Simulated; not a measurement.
# MgCd$_{5}$S$_{6}$ (P-3m1) at 3 levels of theory

One geometry, relaxed with PBE; plane waves with PAW potentials, scalar-relativistic. No spin polarisation. Gaps are the least over mesh and band path; pressure is positive in compression.

```
Mg Cd S
1.0
     3.85562    0.00000    0.00000
    -1.92781    3.33906    0.00000
     0.00000    0.00000   18.90736
Mg Cd S
1 5 6
Direct
  0.00000 0.00000 0.50000
  0.00000 0.00000 0.00000
  0.33333 0.66667 0.83112
  0.66667 0.33333 0.66227
  0.33333 0.66667 0.33773
  0.66667 0.33333 0.16888
  0.66667 0.33333 0.91553
  0.00000 0.00000 0.74656
  0.33333 0.66667 0.57696
  0.66667 0.33333 0.42304
  0.00000 0.00000 0.25344
  0.33333 0.66667 0.08447
```

```csv
level,cutoff (eV),k mesh,gap (eV),pressure (GPa)
PBE,420,12×12×2,0.49,0.0
```

**Question.** What comes out on the same cell with r2SCAN, LDA?

**Answer.**
| level | cutoff (eV) | k mesh | gap (eV) | pressure (GPa) |
| --- | --- | --- | --- | --- |
| r2SCAN | 500 | 12×12×2 | 0.99 | -1.7 |
| LDA | 420 | 12×12×2 | 0.22 | -6.2 |

Another cell of MgCd5S6 relaxed alike, in P-4m2, lies 117 meV/atom lower, so this cell isn't the stable form at this level.

It was reached by relaxing an invented guess, and it needn't be the stable form of this composition.

Wall times with 12 atoms in the input, where recorded: LDA single point, 4.4 min; PBE single point, 4.5 min; PBE cell relaxation (2 runs), 3.6 to 5.5 min each; r2SCAN single point, 7.3 min. They ran on one thread of Intel Xeon Platinum 8259CL (Skylake/Cascade Lake). Each time covers all that its run computed. The hosts were shared, and the program was a development build.
